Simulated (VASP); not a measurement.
# H on Co(0001): binding against coverage, part 9 of 12

Aim: adsorption energy and work function of H on Co(0001) from low coverage to a full layer.

VASP 6.6.1, plane waves and PAW; the level of theory is named at each step.

Still holding for the runs below: The magnetic state follows from one typed start and may not be the lowest.

So far. Step 16 (The vacuum level with the adsorbate, coverage 3/4 …): The vacuum level lies 4.91 eV above the Fermi level at the upper face; the two faces differ by 0.08 eV, the step that the slab's dipole of -0.010 e·Å makes.

### Step 17. Surface relaxation, cell 3 x 3, k-mesh 6×6×1

This step: PBE, spin-polarised from a ferromagnetic start; plane waves and PAW (Co) (VASP 6.6.1).

System of this step: Co(0001). The cell holds 27 atoms: 27 Co. Its edges and angles: a = 7.464 Å, b = 7.464 Å, c = 19.025 Å, α = 90.0°, β = 90.0°, γ = 60.0°. It derives from Co. 3 layers of hcp Co, cut at this functional's lattice. Vacuum lies along c.

Input file INCAR:

```
SYSTEM = Co
PREC = Normal
ENCUT = 320
EDIFF = 1E-05
NELM = 120
ISMEAR = 1
SIGMA = 0.15
LREAL = Auto
ALGO = Fast
GGA = PE
NBANDS = 176
ISPIN = 2
MAGMOM = 2 2 2 2 2 2 2 2 2 2 2 2 2 2 2 2 2 2 2 2 2 2 2 2 2 2 2
LASPH = .TRUE.
LMAXMIX = 4
LORBIT = 11
LWAVE = .FALSE.
LCHARG = .FALSE.
KPAR = 4
NCORE = 2
IBRION = 2
NSW = 30
ISIF = 2
EDIFFG = -0.03
POTIM = 0.4
MAXMIX = 40
IDIPOL = 3
LDIPOL = .TRUE.
DIPOL = 0.5 0.5 0.5
```

Input file POSCAR:

```
Co
1.0
    7.4640153633      0.0000000000      0.0000000000
    3.7320076816      6.4640269189      0.0000000000
    0.0000000000      0.0000000000     19.0246253011
Co
27
Selective dynamics
Direct
    0.0000000000      0.0000000000      0.3942259000  F F F
    0.3333333300      0.0000000000      0.3942259000  F F F
    0.6666666700      0.0000000000      0.3942259000  F F F
    0.0000000000      0.3333333300      0.3942259000  F F F
    0.3333333300      0.3333333300      0.3942259000  F F F
    0.6666666700      0.3333333300      0.3942259000  F F F
    0.0000000000      0.6666666700      0.3942259000  F F F
    0.3333333300      0.6666666700      0.3942259000  F F F
    0.6666666700      0.6666666700      0.3942259000  F F F
    0.8888888900      0.2222222200      0.5000000000  T T T
    0.2222222200      0.2222222200      0.5000000000  T T T
    0.5555555600      0.2222222200      0.5000000000  T T T
    0.8888888900      0.5555555600      0.5000000000  T T T
    0.2222222200      0.5555555600      0.5000000000  T T T
    0.5555555600      0.5555555600      0.5000000000  T T T
    0.8888888900      0.8888888900      0.5000000000  T T T
    0.2222222200      0.8888888900      0.5000000000  T T T
    0.5555555600      0.8888888900      0.5000000000  T T T
    0.0000000000      0.0000000000      0.6057741000  T T T
    0.3333333300      0.0000000000      0.6057741000  T T T
    0.6666666700      0.0000000000      0.6057741000  T T T
    0.0000000000      0.3333333300      0.6057741000  T T T
    0.3333333300      0.3333333300      0.6057741000  T T T
    0.6666666700      0.3333333300      0.6057741000  T T T
    0.0000000000      0.6666666700      0.6057741000  T T T
    0.3333333300      0.6666666700      0.6057741000  T T T
    0.6666666700      0.6666666700      0.6057741000  T T T
```

Input file KPOINTS:

```
Automatic mesh
0
Gamma
6 6 1
0 0 0
```

Potentials, in the order of the species: Co (PBE family, release 64).

Command:

```console
> mpirun -np 8 vasp_std
```

Output:

```text
[banner, memory and clock lines left out]
running    8 mpi-ranks, on    1 nodes
[...]
LDA part: xc-table for (Slater+PW92), standard interpolation
 POSCAR, INCAR and KPOINTS ok, starting setup
[...]
entering main loop
       N       E                     dE             d eps       ncg     rms          rms(c)
DAV:   1     0.153232427790E+04    0.15323E+04   -0.78863E+04  4960   0.971E+02
DAV:   2    -0.866889961911E+02   -0.16190E+04   -0.15070E+04  4936   0.283E+02
DAV:   3    -0.199888043879E+03   -0.11320E+03   -0.10321E+03  5304   0.104E+02
DAV:   4    -0.202637427522E+03   -0.27494E+01   -0.27215E+01  5336   0.186E+01
[...]
RMM:  29    -0.177141518941E+03   -0.18619E-04   -0.28410E-06  2728   0.444E-03    0.536E-03
RMM:  30    -0.177141532888E+03   -0.13947E-04   -0.18613E-06  2705   0.348E-03    0.299E-03
RMM:  31    -0.177141539792E+03   -0.69044E-05   -0.10353E-06  2669   0.296E-03
   1 F= -.17714154E+03 E0= -.17713883E+03  d E =-.177142E+03  mag=    44.5380
[... from here on, the cycles between the ionic steps are left out ...]
   2 F= -.17715510E+03 E0= -.17715226E+03  d E =-.135618E-01  mag=    44.5214
   3 F= -.17717720E+03 E0= -.17717396E+03  d E =-.356586E-01  mag=    44.4809
   4 F= -.17717955E+03 E0= -.17717616E+03  d E =-.380081E-01  mag=    44.4693
   5 F= -.17719285E+03 E0= -.17718934E+03  d E =-.133051E-01  mag=    44.4583
   6 F= -.17720824E+03 E0= -.17720434E+03  d E =-.286871E-01  mag=    44.4373
[...]
reached required accuracy - stopping structural energy minimisation
```

Run time: 20 min. Hardware: 8 MPI ranks of AMD EPYC 7R43, shared host; peak memory 4.1 GiB.

From OUTCAR (step 17):

```text
  Total      -14.2633245    -14.2633245     -0.0860842      0.0000000      0.0000000      0.0000000
  in kB      -24.8965719    -24.8965719     -0.1502597      0.0000000      0.0000000      0.0000000
  external PRESSURE =     -16.6478012 kB  Pullay stress =       0.0000000 kB

 POSITION                                       TOTAL-FORCE (eV/Angst)
 -----------------------------------------------------------------------------------
      0.00000      0.00000      7.50000        -0.000000      0.000000     -0.011164
      2.48801      0.00000      7.50000         0.000000     -0.000000     -0.011164
      4.97601      0.00000      7.50000        -0.000000     -0.000000     -0.011164
      1.24400      2.15468      7.50000        -0.000000     -0.000000     -0.011164
      3.73201      2.15468      7.50000        -0.000000      0.000000     -0.011164
      6.22001      2.15468      7.50000        -0.000000     -0.000000     -0.011164
      2.48801      4.30935      7.50000        -0.000000     -0.000000     -0.011164
      4.97601      4.30935      7.50000         0.000000     -0.000000     -0.011164
      7.46402      4.30935      7.50000        -0.000000      0.000000     -0.011164
      7.46402      1.43645      9.47501        -0.000000     -0.000000      0.012674
      2.48801      1.43645      9.47501         0.000000     -0.000000      0.012674
      4.97601      1.43645      9.47501         0.000000     -0.000000      0.012674
      8.70802      3.59113      9.47501        -0.000000      0.000000      0.012674
      3.73201      3.59113      9.47501         0.000000     -0.000000      0.012674
[...]
-----------------------------------------------------------------------------------
    total drift:                               -0.000005     -0.000003      0.057115

  FREE ENERGIE OF THE ION-ELECTRON SYSTEM (eV)
  ---------------------------------------------------
  free  energy   TOTEN  =      -177.2082350069 eV

  energy  without entropy=     -177.1965374359  energy(sigma->0) =     -177.20433582

 magnetization (x)
# of ion       s       p       d       tot
------------------------------------------
    1       -0.012  -0.046   1.748   1.689
    2       -0.012  -0.046   1.748   1.689
    3       -0.012  -0.046   1.748   1.689
    4       -0.012  -0.046   1.748   1.689
    5       -0.012  -0.046   1.748   1.689
    6       -0.012  -0.046   1.748   1.689
    7       -0.012  -0.046   1.748   1.689
    8       -0.012  -0.046   1.748   1.689
    9       -0.012  -0.046   1.748   1.689
   10       -0.018  -0.058   1.703   1.627
   11       -0.018  -0.058   1.703   1.627
   12       -0.018  -0.058   1.703   1.627
   13       -0.018  -0.058   1.703   1.627
[...]
--------------------------------------------------
tot         -0.386  -1.352  46.787  45.050

[... 1 part as in an earlier step ...]

[... 3 further parts left out ...]
[key lines of the parts left out:]
E-fermi :   0.0290
```

The steps of the relaxation:

```csv
step,energy less that of the first step (eV),largest force (eV/Å)
1,0.0000,0.2070
2,-0.0136,0.1685
3,-0.0357,0.1343
4,-0.0380,0.1797
5,-0.0513,0.1339
6,-0.0667,0.0127
```

The atoms that moved most (Å):

```csv
atom,dx,dy,dz,length
Co27,0.000,0.000,-0.073,0.073
Co25,0.000,0.000,-0.073,0.073
Co24,0.000,0.000,-0.073,0.073
Co23,0.000,0.000,-0.073,0.073
Co22,0.000,0.000,-0.073,0.073
Co21,0.000,0.000,-0.073,0.073
Co20,0.000,0.000,-0.073,0.073
Co19,0.000,0.000,-0.073,0.073
```

The relaxed structure:

```cif
data_structure
_symmetry_space_group_name_H-M 'P 1'
_symmetry_Int_Tables_number 1
_cell_length_a 7.4640
_cell_length_b 7.4640
_cell_length_c 19.0246
_cell_angle_alpha 90.000
_cell_angle_beta 90.000
_cell_angle_gamma 60.000
_cell_volume 917.89
loop_
_atom_site_label
_atom_site_type_symbol
_atom_site_fract_x
_atom_site_fract_y
_atom_site_fract_z
_atom_site_occupancy
Co1 Co 0.00000 0.00000 0.39423 1
Co2 Co 0.33333 0.00000 0.39423 1
Co3 Co 0.66667 0.00000 0.39423 1
Co4 Co 0.00000 0.33333 0.39423 1
Co5 Co 0.33333 0.33333 0.39423 1
Co6 Co 0.66667 0.33333 0.39423 1
Co7 Co 0.00000 0.66667 0.39423 1
Co8 Co 0.33333 0.66667 0.39423 1
Co9 Co 0.66667 0.66667 0.39423 1
Co10 Co 0.88889 0.22222 0.49804 1
Co11 Co 0.22222 0.22222 0.49804 1
Co12 Co 0.55556 0.22222 0.49804 1
Co13 Co 0.88889 0.55556 0.49804 1
Co14 Co 0.22222 0.55556 0.49804 1
Co15 Co 0.55556 0.55556 0.49804 1
Co16 Co 0.88889 0.88889 0.49804 1
Co17 Co 0.22222 0.88889 0.49804 1
Co18 Co 0.55556 0.88889 0.49804 1
Co19 Co 0.00000 0.00000 0.60195 1
Co20 Co 0.33333 0.00000 0.60195 1
Co21 Co 0.66667 0.00000 0.60195 1
Co22 Co 0.00000 0.33333 0.60195 1
Co23 Co 0.33333 0.33333 0.60195 1
Co24 Co 0.66667 0.33333 0.60195 1
Co25 Co 0.00000 0.66667 0.60195 1
Co26 Co 0.33333 0.66667 0.60195 1
Co27 Co 0.66667 0.66667 0.60195 1
```

Spin moment in the PAW sphere by element, in μB:

```csv
element,atoms,mean,spread (r.m.s.),least,largest
Co,27,1.67,0.03,1.63,1.69
```

The atoms farthest from the mean of their element:

```csv
atom,"x, y, z (Å)",spin moment in the PAW sphere (μB)
Co14,"3.73, 3.59, 9.48",1.63
Co18,"7.46, 5.75, 9.48",1.63
Co10,"7.46, 1.44, 9.48",1.63
Co11,"2.49, 1.44, 9.48",1.63
Co12,"4.98, 1.44, 9.48",1.63
Co13,"8.71, 3.59, 9.48",1.63
Co17,"4.98, 5.75, 9.48",1.63
Co15,"6.22, 3.59, 9.48",1.63
```

The run ended after 6 ionic steps, 0.067 eV below its first step, once the forces on the free atoms met EDIFFG = -0.03.

### Step 18. The vacuum level, cell 3 x 3, k-mesh 6×6×1

Edit INCAR of step 17 so:

```diff
@@ -3,3 +3,3 @@
 ENCUT = 320
-EDIFF = 1E-05
+EDIFF = 1E-06
 NELM = 120
@@ -20,10 +20,6 @@
 NCORE = 2
-IBRION = 2
-NSW = 30
-ISIF = 2
-EDIFFG = -0.03
-POTIM = 0.4
-MAXMIX = 40
 IDIPOL = 3
 LDIPOL = .TRUE.
-DIPOL = 0.5 0.5 0.5
+DIPOL = 0.5 0.5 0.498
+LVHAR = .TRUE.
+LVACPOTAV = .TRUE.
```

Input file POSCAR:

```
Co
1.0
    7.4640153633      0.0000000000      0.0000000000
    3.7320076816      6.4640269189      0.0000000000
    0.0000000000      0.0000000000     19.0246253011
Co
27
Selective dynamics
Direct
    0.0000000000      0.0000000000      0.3942259000  F F F
    0.3333333300      0.0000000000      0.3942259000  F F F
    0.6666666700      0.0000000000      0.3942259000  F F F
    0.0000000000      0.3333333300      0.3942259000  F F F
    0.3333333300      0.3333333300      0.3942259000  F F F
    0.6666666700      0.3333333300      0.3942259000  F F F
    0.0000000000      0.6666666700      0.3942259000  F F F
    0.3333333300      0.6666666700      0.3942259000  F F F
    0.6666666700      0.6666666700      0.3942259000  F F F
    0.8888888900      0.2222222200      0.4980394855  T T T
    0.2222222200      0.2222222200      0.4980394855  T T T
    0.5555555600      0.2222222200      0.4980394855  T T T
    0.8888888900      0.5555555600      0.4980394855  T T T
    0.2222222200      0.5555555600      0.4980394855  T T T
    0.5555555600      0.5555555600      0.4980394855  T T T
    0.8888888900      0.8888888900      0.4980394855  T T T
    0.2222222200      0.8888888900      0.4980394855  T T T
    0.5555555600      0.8888888900      0.4980394855  T T T
    0.0000000000      0.0000000000      0.6019508511  T T T
    0.3333333300      0.0000000000      0.6019508511  T T T
    0.6666666700      0.0000000000      0.6019508511  T T T
    0.0000000000      0.3333333300      0.6019508511  T T T
    0.3333333300      0.3333333300      0.6019508511  T T T
    0.6666666700      0.3333333300      0.6019508511  T T T
    0.0000000000      0.6666666700      0.6019508511  T T T
    0.3333333300      0.6666666700      0.6019508511  T T T
    0.6666666700      0.6666666700      0.6019508511  T T T
```

KPOINTS is that of step 17.

Command:

```console
> mpirun -np 8 vasp_std
```

Output:

```text
[... set-up lines as in an earlier step ...]
 entering main loop
       N       E                     dE             d eps       ncg     rms          rms(c)
DAV:   1     0.154033795958E+04    0.15403E+04   -0.79036E+04  4960   0.972E+02
DAV:   2    -0.857521698380E+02   -0.16261E+04   -0.15132E+04  4928   0.284E+02
DAV:   3    -0.199836724944E+03   -0.11408E+03   -0.10419E+03  5320   0.105E+02
DAV:   4    -0.202576133892E+03   -0.27394E+01   -0.27121E+01  5336   0.186E+01
[...]
RMM:  31    -0.177208234924E+03   -0.73843E-05   -0.55947E-07  3159   0.224E-03    0.124E-03
RMM:  32    -0.177208238085E+03   -0.31615E-05   -0.28364E-07  3100   0.146E-03    0.133E-03
RMM:  33    -0.177208238938E+03   -0.85285E-06   -0.10030E-07  2902   0.109E-03
 [... a notice as in an earlier step ...]

   1 F= -.17720824E+03 E0= -.17720434E+03  d E =-.116975E-01  mag=    44.4372
```

The job ended after 8.4 min (8 MPI ranks; peak memory 3.9 GiB; 45 min of CPU time).

OUTCAR, selected parts (step 18):

```text
  Total      -14.3013781    -14.3013781     -0.1227480      0.0000000      0.0000000     -0.0000000
  in kB      -24.9629944    -24.9629944     -0.2142562      0.0000000      0.0000000     -0.0000000
  external PRESSURE =     -16.7134150 kB  Pullay stress =       0.0000000 kB

 POSITION                                       TOTAL-FORCE (eV/Angst)
 -----------------------------------------------------------------------------------
      0.00000      0.00000      7.50000         0.000000     -0.000000     -0.011258
      2.48801      0.00000      7.50000         0.000000      0.000000     -0.011258
      4.97601      0.00000      7.50000         0.000000      0.000000     -0.011258
      1.24400      2.15468      7.50000         0.000000      0.000000     -0.011258
      3.73201      2.15468      7.50000        -0.000000      0.000000     -0.011258
      6.22001      2.15468      7.50000        -0.000000     -0.000000     -0.011258
      2.48801      4.30935      7.50000         0.000000     -0.000000     -0.011258
      4.97601      4.30935      7.50000        -0.000000      0.000000     -0.011258
      7.46402      4.30935      7.50000         0.000000     -0.000000     -0.011258
      7.46402      1.43645      9.47501         0.000000     -0.000000      0.012962
      2.48801      1.43645      9.47501         0.000000     -0.000000      0.012962
      4.97601      1.43645      9.47501         0.000000     -0.000000      0.012962
      8.70802      3.59113      9.47501        -0.000000     -0.000000      0.012962
      3.73201      3.59113      9.47501        -0.000000     -0.000000      0.012962
[...]
-----------------------------------------------------------------------------------
    total drift:                               -0.000005     -0.000003      0.058185

  FREE ENERGIE OF THE ION-ELECTRON SYSTEM (eV)
  ---------------------------------------------------
  free  energy   TOTEN  =      -177.2082389381 eV

  energy  without entropy=     -177.1965413957  energy(sigma->0) =     -177.20433976

[... 3 parts as in an earlier step ...]

[... 1 further part left out ...]
[key lines of the parts left out:]
E-fermi :   0.0287
```

Zero at the Fermi level. Planar average of the electrostatic potential against height:

```csv
height (Å),planar average of the electrostatic potential (eV)
0,4.94
1,4.94
2,4.94
3,4.94
4,4.93
5,4.85
6,3.87
7,-9.10
8,-9.24
9,-10.3
10,-8.54
11,-11.0
12,-7.36
13,3.99
14,4.87
15,4.94
16,4.94
17,4.94
18,4.94
```

The vacuum level lies 4.94 eV above the Fermi level at the upper face; both faces agree, as the slab has next to no dipole.

The program found no field-free point at its default tolerance, but its printed level agrees with the flat part of the planar average.

(Part 9 of 12 ends here.)

[Lines on the potential files, build, host, timing and source positions are cut from VASP's logs without a mark.]

[Logs are printed without paths, hosts, clocks, repeated set-up lines and the standing remarks that a program may print on its own settings, such as how far it seeks lower states.]

[Hosts, paths, dates, database ids (printed as entryN), source tags and the programs' standing remarks are cut or masked in the printed files.]

[Runs that stopped without an error message from VASP are left out.]

[In band tables of VASP the shares of atoms and orbitals are scaled to a sum of 1 inside the atoms' spheres.]
